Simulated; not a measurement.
The calculation used DFT PBE, scalar-relativistic, plane waves, PAW. Each cell gets a short relaxation within its symmetry: 420 eV, a coarse mesh through Γ, smearing of 0.15 eV, at most 16 steps to 0.08 eV/Å and 0.8 GPa. Magnetic atoms start with parallel moments. Energies are free energies per atom, good to about 0.1 eV/atom between metallic cells, end volumes are rough, and groups of ends are read at 0.1 Å.

Two trial cells of InCu3O3, not yet relaxed:

A.

```
CELL_PARAMETERS angstrom
4.00029 0.00000 0.00000
0.00000 4.00029 0.00000
0.00000 0.00000 6.72615
ATOMIC_POSITIONS crystal
In 0.50000 0.50000 0.00000
Cu 0.00000 0.00000 0.16142
Cu 0.00000 0.00000 0.83858
Cu 0.50000 0.50000 0.50000
O 0.00000 0.50000 0.50000
O 0.50000 0.00000 0.50000
O 0.00000 0.00000 0.50000
```

B.

```
CELL_PARAMETERS angstrom
4.56582 0.00000 0.00000
0.00000 4.56582 0.00000
0.00000 0.00000 4.56582
ATOMIC_POSITIONS crystal
In 0.50000 0.50000 0.50000
Cu 0.50000 0.00000 0.00000
Cu 0.00000 0.50000 0.00000
Cu 0.00000 0.00000 0.50000
O 0.50000 0.50000 0.00000
O 0.00000 0.50000 0.50000
O 0.50000 0.00000 0.50000
```

Question: Which is lower as given, and which after relaxing?

Answer: As given, B is lower by 0.85 eV/atom. Relaxed, B is lower by 0.80 eV/atom, so the order holds. A goes from P4/mmm at 15.4 Å³/atom to P4/mmm at 14.0 Å³/atom and gains 0.10 eV/atom. B goes from Pm-3m at 13.6 Å³/atom to Pm-3m at 12.2 Å³/atom and gains 0.05 eV/atom. The closest pair in A goes from Cu–O and O–O at 2.00 Å to Cu–O at 1.92 Å. The closest pair in B goes from Cu–O and In–O at 2.28 Å to Cu–O and In–O at 2.20 Å. At the end: counting O atoms around Cu and In (those within 1.25 times the shortest such distance or 1.15 times the sum of covalent radii, 1.27 where that leaves under three; a plus sign parts nearer from farther groups; the shortest distance is added where it exceeds 1.18 times the sum of covalent radii; a slash parts the counts of unlike sites), A has In 8+8 from 3.7 Å, Cu 1/4 and B has In 6, Cu 4. The lowest end among all the guesses of this search lies 0.16 eV/atom under the better of the two.

No Hubbard U is applied to the 3d shell of Cu. Other magnetic orders may lie lower.

Of two of the runs behind this (PBE cell relaxation; inputs of 7 atoms), the shorter took 21 s of wall time and the longer 44 s, on one thread of Intel Xeon Platinum 8259CL (Skylake/Cascade Lake). Launch command: `dft run input.yaml --threads 1 --pin off --max-ram 2560MiB --backend cpu --events-out ev --progress --plain --runs-dir out`. The hosts were shared, so the times are rough. The program was a development build.
